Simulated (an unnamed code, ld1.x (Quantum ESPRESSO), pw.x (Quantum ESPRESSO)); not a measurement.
From atom to crystal: ultrasoft potential for aluminium

ld1.x (Quantum ESPRESSO) 7.5 input, shortened:

```
&input
   title='Al', zed=13., rel=1, dft='PBE', iswitch=3,
   config='[Ne] 3s2 3p1 3d-2'
 /
 &inputp
   pseudotype=3, tm=.true., lloc=2,
   nlcc=.false.,
   which_augfun='PSQ', rmatch_augfun_nc=.true.
 /
5
3S  1  0   2.00   0.00  1.45  1.90  0.0
3S  1  0   0.00   4.60  1.45  1.90  0.0
3P  2  1   1.00   0.00  1.60  1.80  0.0
3P  2  1   0.00   0.50  1.60  1.80  0.0
3D  3  2  -2.00   0.45  1.55  1.55  0.0
 &test
   configts(1)='3s2 3p1'
 /
```

Crystal test: bcc Al in pw.x 7.5, no spin, 14³ k-points, Fermi–Dirac smearing 0.01 Ry, cutoffs 40/320 Ry. The reference is all-electron LAPW (unnamed code) with the same functional, mesh and smearing; V0 and B0 come from Birch–Murnaghan fits to the pressures at five volumes. Errors are pseudo minus all-electron; Δ is the rms difference of the E(V) curves that follow from these fits, minima aligned, over ±6 % about the mean V0. Mesh and smearing are coarse, so the numbers serve the comparison and aren't converged zero-temperature values; the lattice is a test structure that the element need not adopt.

All-electron: a0 = 3.237 Å (V0 = 16.96 Å³/atom), B0 = 68.4 GPa.

**Question.** How far does the potential miss the all-electron equation of state?

**Answer.** mean pressure error (GPa): +0.80; a0 (Å): 3.250; a0 error (%): +0.39; B0 error (%): -1.4; Δ (meV/atom): 3.0. Note: ghost state, extra bound levels that the all-electron valence spectrum of the same l lacks: p at -2.62 eV. A true bound ghost makes a file unfit for plane-wave use.

| V (Å³/atom) | P all-electron (GPa) | P pseudo (GPa) |
| --- | --- | --- |
| 16.098 | 4.02 | 4.91 |
| 16.521 | 1.91 | 2.79 |
| 16.945 | 0.07 | 0.89 |
| 17.369 | -1.53 | -0.78 |
| 17.792 | -2.94 | -2.26 |

**Question.** At the middle volume, how do free energy and pressure move when the wave cutoff is lowered (ecutrho held at 320 Ry)?

**Answer.**

```csv
cutoff (Ry),shift of F (meV/atom),shift of P (GPa)
18,+23.7,+0.21
24,+11.6,+0.07
32,+3.9,-0.04
```

The run at the middle volume (104 k-points, 6 iterations) took about 6.2 s on one core of a shared host (Neoverse-V1, 32 threads, 247 GiB, load 22).
